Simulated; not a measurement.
## 6 guesses for Ti4C3 and where they end

Level of theory: DFT PBE, scalar-relativistic, plane waves, PAW. All cells share a 420 eV cutoff and Γ-centred k meshes spaced about 0.3 Å⁻¹ or finer (0.25 for metals, 2π included). No spin polarisation in the final relaxations.

Each guess was relaxed in cell and atoms at zero pressure, within the symmetry of its start. These are static total energies at zero pressure. Coordination counts C atoms around Ti (those within 1.25 times the shortest such distance or 1.15 times the sum of covalent radii, 1.27 where that leaves under three; a plus sign parts nearer from farther groups; a slash parts the counts of unlike sites).

```
guess                            made from  start group  V start (Å³/atom)  end group  V end (Å³/atom)  coordination at the end  gap on mesh (eV)  E over the lowest end (meV/atom)
    1                          random cell         R-3m               16.1          ?                ?                        ?                 ?                                 ?
    2  a cell proposed by chemical analogy        I-43d               12.0      I-43d             10.6                   Ti 3+3                 0                               139
    3                           Nb4N3 type       I4/mmm               12.2     I4/mmm             11.5                   Ti 4/5                 0                                12
    4                          Te4Rh3 type         C2/m               11.8       C2/m             11.6                   Ti 4/5                 0                                38
    5  a cell proposed by chemical analogy         R-3m               11.7       R-3m             11.6                   Ti 3/6                 0                                 0
    6                          random cell           P1               14.0       Pmmm             11.6                   Ti 4/6                 0                                 9
```

Guess 1 as it starts:

```
Ti C
1.0
     2.70937    1.56426    4.44530
    -2.70937    1.56426    4.44530
     0.00000   -3.12851    4.44530
Ti C
4 3
Direct
  0.50000 0.50000 0.50000
  0.00000 0.00000 0.50000
  0.50000 0.00000 0.00000
  0.00000 0.50000 0.00000
  0.50000 0.50000 0.00000
  0.00000 0.50000 0.50000
  0.50000 0.00000 0.50000
```

**Question.** Fill in the missing row: what does this guess relax into, and where does it rank?

**Answer.** It ends in space group Pm-3m (No. 221), with a = 4.310 Å, 11.4 Å³/atom and no gap. It lies 57 meV/atom over the lowest end, above guess 4 and below guess 2. Counting C atoms around Ti, this end has Ti 4/6 and the lowest (guess 5) has Ti 3/6.

Space group Pm-3m (No. 221). a = 4.310 Å, b = 4.310 Å, c = 4.310 Å, α = 90.00°, β = 90.00°, γ = 90.00°
| atom | site | symmetry | x | y | z |
| --- | --- | --- | --- | --- | --- |
| Ti | 1b | m-3m | 0.5000 | 0.5000 | 0.5000 |
| Ti | 3d | 4/mm.m | 0.0000 | 0.5000 | 0.0000 |
| C | 3c | 4/mm.m | 0.5000 | 0.0000 | 0.5000 |

Formation energies are uncorrected and refer to the elements' standard structures at the same level.

**Question.** Is the lowest end bound against the elements?

**Answer.** Yes: its formation energy is −0.76 eV/atom. Whether it is stable depends on the other phases of the system, which aren't compared here.

For metals, differences of a few meV/atom aren't resolved. The reference form of C is held partly by dispersion forces, which this level lacks. With atoms moved at random, R-3m, Pmmm and I4/mmm came back. Without a clear test, and held by symmetry: C2/m, Pm-3m and I-43d. A lower structure may well exist outside this small set. Some candidate types were left out of the draw beforehand, so a known form may be missing.

Cost: 12 of the runs behind this (PBE cell relaxation; inputs of 7 to 14 atoms) took 8.5 to 99 s of wall time each (median 24 s), on one thread of AMD EPYC 9R45 (Zen 5). Launch command: `dft run input.yaml --threads 1 --pin off --max-ram 2560MiB --backend cpu --events-out ev --progress --plain --runs-dir out`. The hosts were shared, so the times are rough. The program was a development build.
